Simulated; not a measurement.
An input:

```yaml
crystal:
  lattice:
    - [-3.3846257184, 3.8454646379, 1.5047332103]
    - [3.8454646379, -3.3846257184, 1.5047332103]
    - [2.1519282362, 2.1519282362, -0.6607058852]
  atoms:
    - { symbol: Hf, position: [0.0203994554, 0.9796005446, 0.0] }
    - { symbol: Hf, position: [0.7296005446, 0.2703994554, 0.5] }
hamiltonian:
  xc: rpbe
  pseudopotentials:
    kind: paw
    paw:
      Hf: "pseudopotentials/Hf.paw"
basis:
  ecutwfc: 420
  fft_grid_basis: typed
kpoints:
  mp_grid: { grid: [17, 17, 17], shift: [0, 0, 0] }
magnetization:
  spin_polarized: false
scf:
  occupations: { method: fermi_dirac, width: 0.1 }
```

Terminal output

```
Engine: dft, aarch64-unknown-linux-gnu
Pseudopotentials: kind: paw
Pseudopotential: Hf, paw, valence charge 26, recommended cutoff 420 eV (normal) 
Functional definition: RPBE
  parameter kappa = 0.804
  parameter beta = 0.06672455060314922
  exchange = rpbe_x(kappa = kappa, mu = beta*pi^2/3)
  correlation = pbe_c(beta = beta)
Crystal: 2 atoms, lattice volume = 49.025 Å³
Basis set: ecut = 420 eV, 975 PW (Γ)
Bands: 32, of which v1, the nominal top of the filled ones, is band 26 counted from 1 (25 counted from 0)
Symmetry: 4 space group operations
Space group: C2/c (ITA 15), of the structure as read, at distance tolerance 3.7e-5 Å
k-points: 1305 of 4913
Non-local potential: Hf, projectors of the file, l = 0: 3, l = 1: 2, l = 2: 2, l = 3: 3
PAW form: soft (Blöchl's): semilocal exchange-correlation on the pseudo side does not see the compensation charge
PAW frozen core: Hf, regenerated for the run's functional, and the local potential with it (the file was generated under x = pbe(κ = 0.804, μ = 0.2195149727645171), c = pbe(β = 0.06672455060314922))
PAW one-centre angular grid: Hf, 590 points (default); XC on 64 Gauss nodes
Initial density: superposition of atomic densities (neutral atoms: chi_scale 0, normalization atom), corrected by the library's trained network
Initial wavefunctions: pseudopotential atomic-orbital guess
Functional: x = rpbe, c = pbe(β = 0.06672455060314922)
SCF iter   1: F=—  HF=-31467.200119 eV  |F-HF|=—  |Δ(HF+E_count)|=         —  Δρ=4.32e-3  dr2=4.82e-3  ethr=1.77e-3  ⟨swp⟩=3.9  Hψ=136283  notcnv=0
SCF iter   2: F=—  HF=-31467.201321 eV  |F-HF|=—  |Δ(HF+E_count)|=   1.20e-3  Δρ=2.76e-3  dr2=2.25e-3  ethr=9.27e-6  ⟨swp⟩=2.3  Hψ=67418  notcnv=0
SCF iter   3: F=—  HF=-31467.202409 eV  |F-HF|=—  |Δ(HF+E_count)|=   1.09e-3  Δρ=6.90e-4  dr2=1.93e-4  ethr=4.34e-6  ⟨swp⟩=2.0  Hψ=65323  notcnv=0
SCF iter   4: F=—  HF=-31467.202175 eV  |F-HF|=—  |Δ(HF+E_count)|=   2.35e-4  Δρ=3.55e-4  dr2=4.76e-5  ethr=3.72e-7  ⟨swp⟩=2.0  Hψ=75838  notcnv=0
SCF iter   5: F=—  HF=-31467.202178 eV  |F-HF|=—  |Δ(HF+E_count)|=   3.69e-6  Δρ=6.42e-5  dr2=2.04e-6  ethr=9.15e-8  ⟨swp⟩=2.0  Hψ=47142  notcnv=0
SCF iter   6: F=—  HF=-31467.202179 eV  |F-HF|=—  |Δ(HF+E_count)|=   1.04e-6  Δρ=2.68e-5  dr2=2.74e-7  ethr=3.92e-9  ⟨swp⟩=2.0  Hψ=76487  notcnv=0
SCF iter   7: F=-31467.202179 eV  HF=-31467.202179 eV  |F-HF|=9.03e-9  |Δ(HF+E_count)|=   4.92e-8  Δρ=6.87e-6  dr2=1.93e-8  ethr=1.92e-10  ⟨swp⟩=3.2  Hψ=114887  notcnv=0
SCF 1 converged in 7 iterations: F = -31467.202179 eV  dr2 = 1.93e-8
SCF converged after 7 iterations
Free energy (F): -31467.202179 eV
Harris-Foulkes:  -31467.202179 eV  (|F-HF|=9.03e-9)
Internal energy: -31467.156209 eV  (E = F + TS)
E sigma→0 (E₀):  -31467.179194 eV
Entropy (-TS):   -0.045970 eV (-22.985 meV/atom)
Fermi energy:    17.918428 eV
--- Per-component energies (eV) ---
  E_band       = -30.714224
  E_kinetic    = 847.044342
  E_local      = -11036.946734  (includes V_loc(G=0)·N_el)
  E_nonlocal   = -2492.100763
  E_hartree    = 5167.899525
  E_xc         = -600.379491
  E_vxc        = -531.109164  (∫ρ·V_xc dr)
  E_paw        = -13879.493707  (= ΣΔE_a)
  E_vpaw       = 2846.611564  (= ΣTr[D̂ρ^β])
  E_aug_tail   = -0.000002  (compensation charges beyond the density's cutoff)
  E_ewald      = -9472.807426
  E_core_change = -0.371954  (= ΣΔE_core)
  E_smearing   = -0.045970  (= −TS)
  E_closure    = -0.000000  (closes the sum)
  Σ components = -31467.202179   (vs F -31467.202179, Δ=0.00e0)
```

The run behind this (2 atoms in its input) took 40 s of wall time on 2 threads of Arm Neoverse V1. The host was shared, so the time is rough. The program was a development build.
